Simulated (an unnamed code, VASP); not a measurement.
## GaSb in VASP and in the unnamed code

The input INCAR:

```
PREC = Accurate ; ENCUT = 520
EDIFF = 1E-7 ; ISMEAR = 0
SIGMA = 0.01 ; LREAL = False
LASPH = True ; NELM = 100
ALGO = Fast ; ISIF = 2
LWAVE = False ; LCHARG = True
GGA = CA ; LELF = True
LVHAR = True ; NBANDS = 16
```

KPOINTS

```
regular mesh
0
Gamma
  10 10 10
```

File POSCAR:

```
GaSb
1.0
    0.0241968766      3.0185603497      2.9943634731
    3.0185603497      0.0241968766      2.9943634731
    3.0427572262      3.0427572262     -0.0000000001
Ga Sb
1 1
Direct
    0.0012413148      0.0012413148     -0.0012413148
    0.2487586852      0.2487586852      0.2512413148
```

Input for the unnamed code:

```yaml
crystal:
  lattice:
    - [0.0241968766, 3.0185603497, 2.9943634731]
    - [3.0185603497, 0.0241968766, 2.9943634731]
    - [3.0427572262, 3.0427572262, -1.0e-10]
  atoms:
    - { symbol: Ga, position: [0.0012413148, 0.0012413148, -0.0012413148] }
    - { symbol: Sb, position: [0.2487586852, 0.2487586852, 0.2512413148] }
basis:
  ecutwfc: 420
kpoints:
  mp_grid: { grid: [10, 10, 10] }
  band_path:
    path:
      - [0.0, 0.0, 0.0]
      - [0.0, 0.0, 0.0]
      - [0.4203797909, 0.4203797909, 0.0]
      - [0.0, 0.4145594487, 0.4145594487]
      - [0.5, 0.5, 0.5]
      - [0.0, 0.0, 0.5]
      - [-0.0040438114, 0.0040438114, 0.0]
      - [0.0040438114, -0.0040438114, 0.0]
      - [-0.0040438114, 0.0040438114, 0.0]
      - [0.0040438114, -0.0040438114, 0.0]
    npoints: 1
hamiltonian:
  xc: lda
  pseudopotentials: { kind: paw }
scf:
  occupations: { method: gaussian, width: 0.01 }
  n_extra_bands: 5
output:
  forces: true
  stress: true
  eigenvalues: true
```

Alike in both runs: task single point; functional LDA; k mesh 10 × 10 × 10; occupations gaussian, width 0.01 eV; no spin polarisation.

|  | VASP | unnamed code |
| --- | --- | --- |
| version | VASP 6.6.1 | unnamed code |
| potentials or method | VASP PAW LDA potentials, release 64 (Ga_d, Sb) | scalar-relativistic, plane waves, PAW |
| plane-wave cutoff (eV) | 520 | 420 |
| valence electrons in the cell | 18 | 28 |

```csv
,VASP,unnamed code,unnamed code less VASP
gap on the k mesh at the Fermi level (eV),0.17,0.12,-0.052
least direct gap on the mesh (eV),0.17,0.12,-0.052
pressure (GPa),1.0,0.8,-0.21
largest component of the traceless stress (GPa),0.69,0.68,-0.006
```

The two sets of potentials don't hold the same shells in valence.

Caveats: spin-orbit coupling is left out, which moves the levels of the heavy elements. A k mesh can miss the band edges.

How long it took:

|  | VASP | unnamed code |
| --- | --- | --- |
| wall time | not given | 3.1 s |
| run on | 1 core | 4 threads |
| processor | Intel Xeon 6975P-C (Granite Rapids) | Intel Xeon 6975P-C (Granite Rapids) |
| launch command | `mpirun -np 1 vasp_std > vasp.out` | `dft run input.yaml --threads 4 --pin off --max-ram 8192MiB --backend cpu --events-out ev --progress --plain --runs-dir out` |

Each time is that of a single run on a host shared with other jobs, which can slow it. A run may also have computed things that aren't shown. The unnamed code was a development build. These times show the scale of the cost.
